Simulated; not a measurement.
# MgSe (Pmmm): notebook

The runs below take MgSe through phonons, elastic constants, with PBEsol.

Everything below comes from runs of the program. Logs are shortened: lines on timing, memory, paths and dates and some standing lists are left out, and cuts for length are marked.

### Step 1. The crystal as given

Symmetry: Pmmm, No. 47, orthorhombic system. The conventional cell has a = 3.054 Å, b = 3.112 Å, c = 4.877 Å, α = 90.00°, β = 90.00°, γ = 90.00°. Mg (site symmetry mmm) is surrounded by 4 Se at 2.89 Å and 4 Mg at 3.05 to 3.11 Å. Se (site symmetry mmm) has 4 Mg at 2.89 Å and 4 Se at 3.05 to 3.11 Å as nearest neighbours.

The cell was built by a generator and needn't be a form met in nature.

### Step 2. Phonons, PBEsol

File input.yaml:

```yaml
crystal:
  lattice:
    - [3.05410226, 0.0, 0.0]
    - [0.0, 3.1121116, 0.0]
    - [0.0, 0.0, 4.87711312]
  atoms:
    - { symbol: Mg, position: [0.0, 0.0, 0.0] }
    - { symbol: Se, position: [0.0, 0.5, 0.5] }
hamiltonian:
  xc: pbesol
  pseudopotentials: { kind: paw }
kpoints:
  mp_grid: { grid: [7, 7, 5] }
scf:
  occupations: { method: fermi_dirac, width: 0.05 }
phonons:
  method: dfpt
```

Potentials or basis: built-in PAW.

On the command line:

```
> dft run input.yaml --threads 2 --pin off --max-ram 5632MiB --backend cpu --events-out ev --progress --plain --runs-dir out
```

Output:

```text
Warning: RAYON_NUM_THREADS=2 ignored (pool sized by the plan → 2); use --threads N
zone centre: on kpoints.mp_grid the ground state, and the responses unless they are solved on pairs of k-points, stand on 48 of the mesh's 245 k-points, reduced under 8 symmetry operations, with k and −k counted as one. Each operation leaves every solved displacement unchanged or reverses it
Engine: dft, aarch64-unknown-linux-gnu
Pseudopotentials: kind: paw
Pseudopotential: Mg, paw, valence charge 10, recommended cutoff 420 eV (normal), Mg.paw
Pseudopotential: Se, paw, valence charge 16, recommended cutoff 420 eV (normal), Se.paw
Functional definition: PBEsol
  exchange = pbesol_x
  correlation = pbesol_c
Crystal: 2 atoms, lattice volume = 46.356 Å³
Basis set: ecut = 420 eV, 893 PW (Γ), exchange–correlation on 48×48×72 points (8 copies of the dense FFT grid, shifted against one another)
Bands: 17, of which v1, the nominal top of the filled ones, is band 13 counted from 1 (12 counted from 0)
Symmetry: 8 space group operations
k-points: 48 of 245
Non-local potential: Mg, projectors of the file, l = 0: 3, l = 1: 2, l = 2: 1
Non-local potential: Se, projectors of the file, l = 0: 2, l = 1: 2, l = 2: 3, l = 3: 1
PAW form: soft (Blöchl's): semilocal exchange-correlation on the pseudo side does not see the compensation charge
PAW frozen core: Mg, regenerated for the run's functional, and the local potential with it (the file was generated under x = pbe(κ = 0.804, μ = 0.2195149727645171), c = pbe(β = 0.06672455060314922))
PAW frozen core: Se, regenerated for the run's functional, and the local potential with it (the file was generated under x = pbe(κ = 0.804, μ = 0.2195149727645171), c = pbe(β = 0.06672455060314922))
PAW one-centre angular grid: Mg, 110 points (default); XC on 64 Gauss nodes
PAW one-centre angular grid: Se, 590 points (default); XC on 64 Gauss nodes
Initial density: superposition of atomic densities (neutral atoms: chi_scale 0, normalization atom), corrected by the library's trained network
Initial wavefunctions: pseudopotential atomic-orbital guess
Functional: x = pbesol(κ = 0.804, μ = 0.12345679012345678), c = pbesol(β = 0.046)
SCF iter   1: F=—  HF=-7336.482300 eV  |F-HF|=—  |Δ(HF+E_count)|=         —  Δρ=4.38e-3  dr2=2.40e-2  ethr=1.77e-3  ⟨swp⟩=5.9  Hψ=3901  notcnv=0
preconditioner: auto → Kerker (q_TF=auto, 2.478 Å⁻¹)  [metal: Δε(μ)=0.025 eV  Ē_g=9.852 eV  σ=0.050 eV  W_gap=0.12  n_scr=14 (ndim 8)  ℏωp=15.4 eV  f_vac=0.000  D(μ)=1.12/eV (n_scr^D=6)]
SCF iter   2: F=—  HF=-7336.477922 eV  |F-HF|=—  |Δ(HF+E_count)|=   4.38e-3  Δρ=2.40e-3  dr2=7.64e-3  ethr=9.22e-5  ⟨swp⟩=1.4  Hψ=1219  notcnv=0
SCF iter   3: F=—  HF=-7336.476086 eV  |F-HF|=—  |Δ(HF+E_count)|=   1.84e-3  Δρ=6.89e-4  dr2=7.01e-4  ethr=2.94e-5  ⟨swp⟩=2.7  Hψ=1401  notcnv=0
SCF iter   4: F=—  HF=-7336.475918 eV  |F-HF|=—  |Δ(HF+E_count)|=   1.68e-4  Δρ=3.90e-4  dr2=9.98e-5  ethr=2.70e-6  ⟨swp⟩=2.0  Hψ=1330  notcnv=0
SCF iter   5: F=—  HF=-7336.475883 eV  |F-HF|=—  |Δ(HF+E_count)|=   3.52e-5  Δρ=1.52e-4  dr2=1.35e-5  ethr=3.84e-7  ⟨swp⟩=2.0  Hψ=1381  notcnv=0
SCF iter   6: F=—  HF=-7336.475886 eV  |F-HF|=—  |Δ(HF+E_count)|=   2.67e-6  Δρ=3.97e-5  dr2=8.09e-7  ethr=5.20e-8  ⟨swp⟩=2.1  Hψ=1061  notcnv=0
SCF iter   7: F=—  HF=-7336.475885 eV  |F-HF|=—  |Δ(HF+E_count)|=   1.06e-6  Δρ=1.28e-5  dr2=8.80e-8  ethr=3.11e-9  ⟨swp⟩=2.2  Hψ=1419  notcnv=0
SCF iter   8: F=—  HF=-7336.475885 eV  |F-HF|=—  |Δ(HF+E_count)|=   7.25e-9  Δρ=3.59e-6  dr2=7.58e-9  ethr=3.38e-10  ⟨swp⟩=2.0  Hψ=1420  notcnv=0
SCF iter   9: F=—  HF=-7336.475885 eV  |F-HF|=—  |Δ(HF+E_count)|=  4.82e-10  Δρ=7.14e-7  dr2=3.60e-10  ethr=2.92e-11  ⟨swp⟩=2.5  Hψ=1359  notcnv=0
SCF iter  10: F=—  HF=-7336.475885 eV  |F-HF|=—  |Δ(HF+E_count)|=  2.36e-11  Δρ=2.00e-7  dr2=2.40e-11  ethr=1.38e-12  ⟨swp⟩=2.0  Hψ=1386  notcnv=0
SCF iter  11: F=-7336.475885 eV  HF=-7336.475885 eV  |F-HF|=2.73e-12  |Δ(HF+E_count)|=  6.37e-12  Δρ=3.54e-8  dr2=6.10e-13  ethr=1.00e-12  ⟨swp⟩=5.1  Hψ=3177  notcnv=0
SCF 1 converged in 11 iterations: F = -7336.475885 eV  dr2 = 6.10e-13
DFPT response loops at Γ: preconditioner auto → Kerker (q_TF=auto, 2.478 Å⁻¹) (partly filled bands, converged f_vac=0.000); β = 1.00, the filter's whole step (`scf.mixing.beta` (0.50) is not read by the response loops under this deck's `scf.mixing.preconditioner`; to damp them name `kerker` or `kerker_dos`, under which they read `scf.mixing.beta`, and type it under 1.00, their step now; both keys bind the ground state too); Broyden in place of MSR1
SCF converged after 11 iterations
Free energy (F): -7336.475885 eV
Harris-Foulkes:  -7336.475885 eV  (|F-HF|=2.73e-12)
Internal energy: -7336.465405 eV  (E = F + TS)
E sigma→0 (E₀):  -7336.470645 eV
Entropy (-TS):   -0.010480 eV (-5.240 meV/atom)
Fermi energy:    7.459615 eV
--- Per-component energies (eV) ---
  E_band       = -742.147102
  E_kinetic    = 192.391192
  E_local      = -4033.422302  (includes V_loc(G=0)·N_el)
  E_nonlocal   = -495.368712
  E_hartree    = 1769.595975
  E_xc         = -131.001094
  E_vxc        = -133.956954  (∫ρ·V_xc dr)
  E_paw        = -2149.972219  (= ΣΔE_a)
  E_vpaw       = 189.018314  (= ΣTr[D̂ρ^β])
  E_aug_tail   = -0.000589  (compensation charges beyond the density's cutoff)
  E_ewald      = -2489.754969
  E_core_change = 1.067313  (= ΣΔE_core)
  E_smearing   = -0.010480  (= −TS)
  E_closure    = -0.000000  (closes the sum)
  Σ components = -7336.475885   (vs F -7336.475885, Δ=0.00e0)
--- Band table (eV; the first three rows and the last of 48) ---
  k-point 0: bands = ["-68.7672", "-40.5984", "-40.5916", "-40.5689", "-40.5650", "-40.5611", "-35.7247", "-35.6975", "-35.6836", "-6.8329", "2.8065", "4.0828", "7.9362", "8.4490", "13.2373", "14.7520", "16.0596"]
  k-point 1: bands = ["-68.7672", "-40.5984", "-40.5917", "-40.5689", "-40.5650", "-40.5611", "-35.7247", "-35.6975", "-35.6836", "-6.7902", "1.6714", "5.7702", "7.9565", "8.4717", "13.4330", "14.2658", "15.2188"]
  k-point 2: bands = ["-68.7672", "-40.5984", "-40.5917", "-40.5689", "-40.5650", "-40.5611", "-35.7247", "-35.6974", "-35.6837", "-6.7182", "0.7993", "7.9901", "8.1556", "8.5094", "11.8294", "14.4890", "15.2823"]
  k-point 47: bands = ["-68.7642", "-40.5939", "-40.5902", "-40.5731", "-40.5668", "-40.5520", "-35.7482", "-35.7160", "-35.6793", "-4.2641", "3.5134", "3.8519", "4.6153", "8.8093", "10.4890", "10.9774", "12.0016"]
--- Phonons (Γ-DFPT): 6 representative perturbations + reference, on 48 of 245 k-points (Σ response iterations 18) ---
  k mesh reduced under 8 symmetry operations, with k and −k counted as one. Each operation leaves every solved displacement unchanged or reverses it
  ASR residual: 4.822e-5 → 0.000e0 eV/Å²; symmetrization residual: 2.518e-6 eV/Å²
  ASR residual per site (eV/Å²): 2.03e-5 4.82e-5
  Γ frequencies (cm⁻¹): -6.81 0.00 0.00 0.00 95.03 122.40
  non-analytic LO–TO correction: not included (Born effective charges unavailable; polar crystals: no LO–TO splitting at Γ)
```

It took 11 s on 2 threads of Arm Neoverse V1, shared host; peak memory 0.42 GiB.

Results:

```
Free energy                   : -7336.4759 eV
Band gap on the k mesh        : none (metal or under the smearing width)
Highest phonon frequency at Γ : 122 cm⁻¹
```

Phonon frequencies in cm⁻¹ (negative: imaginary):
```
              q point      frequencies
(0.000, 0.000, 0.000)  -7 0 0 0 95 122
```

Caveat: the PAW data sets come from PBE, with cores solved anew for the run's functional, which leaves a small shift of forces and pressure.

### Step 3. Elastic constants, PBEsol

Edit input.yaml of step 2 so:

```diff
@@ -15,3 +15,7 @@
   occupations: { method: fermi_dirac, width: 0.05 }
-phonons:
-  method: dfpt
+output:
+  forces: true
+  stress: true
+elastic:
+  mode: relaxed_ion
+  stencil: two_point
```

Potentials or basis: built-in PAW.

On the command line:

```
> dft run input.yaml --threads 2 --pin off --max-ram 5632MiB --backend cpu --events-out ev --progress --plain --runs-dir out
```

Wall time 19 s (2 threads of Arm Neoverse V1, shared host); peak memory 0.36 GiB.

The run converged. Its results:

```yaml
Free_energy: -7336.4759 eV
Pressure: -1.8 GPa
Band_gap_on_the_k_mesh: none (metal or under the smearing width)
Voigt_bulk_modulus: 42 GPa
```

Stress tensor (GPa, compression positive):
```
 1.75  0.00  0.00
 0.00  1.50  0.00
 0.00  0.00 -8.67
```

Levels at points of the mesh, in eV from the Fermi level:
```csv
k point,band 11,band 12,band 13,band 14,band 15,band 16
"(0.00, 0.00, 0.00)",-4.65,-3.38,0.48,0.99,5.78,7.29
```

Elastic tensor in Voigt notation (GPa, in the Cartesian axes of the cell as first typed):
```
 40  -2  64   0   0   0
 -2  82  56   0   0   0
 54  46  38   0   0   0
  0   0   0   7   0   0
  0   0   0   0  -9   0
  0   0   0   0   0 -11
```

Caveat: the elastic tensor has a negative eigenvalue, so either the cell is unstable as it stands or the mesh is too thin; the PAW data sets come from PBE, with cores solved anew for the run's functional, which leaves a small shift of forces and pressure.
